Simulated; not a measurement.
# Lu3NbF: competing structures

Computed with DFT PBE, scalar-relativistic, plane waves, PAW. Settings: cutoff 420 eV, Γ-centred meshes spaced at most about 0.3 Å⁻¹, and about 0.25 Å⁻¹ or finer for metals (2π included), Gaussian smearing. Spin is collinear in cells that carry moments; the others ran without spin or lost their moments.

Energies over the elements count from the elements' standard structures at the same level (F₂ as a molecule), with no fitted energy shifts.

These are static total energies at zero pressure. Only the structures computed here compete, so a lower one can exist. A magnetic state wasn't ruled out in cells without spin, among them Pm-3m at 21.3 Å³/atom, Pm-3m at 31.1 Å³/atom. The magnetic state reached may not be the lowest.

Invented guesses were relaxed alike, and ends that match in structure, energy and magnetic state were merged. ΔE counts from the first row. Coordination counts Lu or Nb atoms around F (for each partner element, those within 1.25 times its shortest distance or 1.15 times the sum of covalent radii, where it is the nearest in units of that sum or under 1.3; the shortest distance is added where it exceeds 1.18 times the sum of covalent radii). The ends were matched against large subsets of the Crystallography Open Database and the Materials Project, so a missing match doesn't prove that a structure is unreported.

| # | reached from | type and space group | atoms | Å³/atom | coordination | ΔE (meV/atom) | gap on mesh (eV) | moments | in databases |
| --- | --- | --- | --- | --- | --- | --- | --- | --- | --- |
| 1 | Tb3AlN type (Pm-3m) | antiperovskite, Pm-3m (No. 221) | 5 | 21.3 | F 6 | 0 | 0.00 | none | no match |
| 2 | TiCdO3 type (Pm-3m) | Pm-3m (No. 221) | 5 | 31.1 | F 12 from 3.8 Å | 993 | 0.00 | none | no match |
| 3 | random cell | P4/mmm (No. 123) | 5 | 31.7 | F 8 from 3.7 Å | 1672 | 0.00 | parallel, 0.5 μB | no match |

The lowest: Space group Pm-3m (No. 221), cubic, a = 4.741 Å. Lu has 2 F at 2.37 Å, 4 Nb at 3.35 Å and 8 Lu at 3.35 Å; around Nb lie 12 Lu at 3.35 Å; around F lie 6 Lu at 2.37 Å. Its energy over the elements is −0.66 eV/atom. A negative formation energy is needed for stability but isn't enough: competing phases decide. An observed structure of this formula, if there is one, may be missing.

```
Lu Nb F
1.0
     4.74112    0.00000    0.00000
     0.00000    4.74112    0.00000
     0.00000    0.00000    4.74112
Lu Nb F
3 1 1
Direct
  0.50000 0.50000 0.00000
  0.50000 0.00000 0.50000
  0.00000 0.50000 0.50000
  0.00000 0.00000 0.00000
  0.50000 0.50000 0.50000
```

The second: Space group Pm-3m (No. 221), cubic, a = 5.379 Å. Lu has 2 Nb at 2.69 Å, 4 F at 3.80 Å and 8 Lu at 3.80 Å; around Nb lie 6 Lu at 2.69 Å; F has 12 Lu at 3.80 Å (long against the sum of covalent radii). Counting Lu or Nb atoms around F, the first has F 6 and the second has F 12 from 3.8 Å. Cells relaxed within their symmetry can be saddle points.

```cif
data_structure
_symmetry_space_group_name_H-M 'Pm-3m'
_symmetry_Int_Tables_number 221
_cell_length_a 5.3790
_cell_length_b 5.3790
_cell_length_c 5.3790
_cell_angle_alpha 90.000
_cell_angle_beta 90.000
_cell_angle_gamma 90.000
_cell_volume 155.64
loop_
_atom_site_label
_atom_site_type_symbol
_atom_site_symmetry_multiplicity
_atom_site_Wyckoff_symbol
_atom_site_fract_x
_atom_site_fract_y
_atom_site_fract_z
_atom_site_occupancy
Lu1 Lu 3 d 0.00000 0.00000 0.50000 1
Nb1 Nb 1 a 0.00000 0.00000 0.00000 1
F1 F 1 b 0.50000 0.50000 0.50000 1
```

Some structure types and database cells were kept out of the candidates from the start, so a known form may be missing.
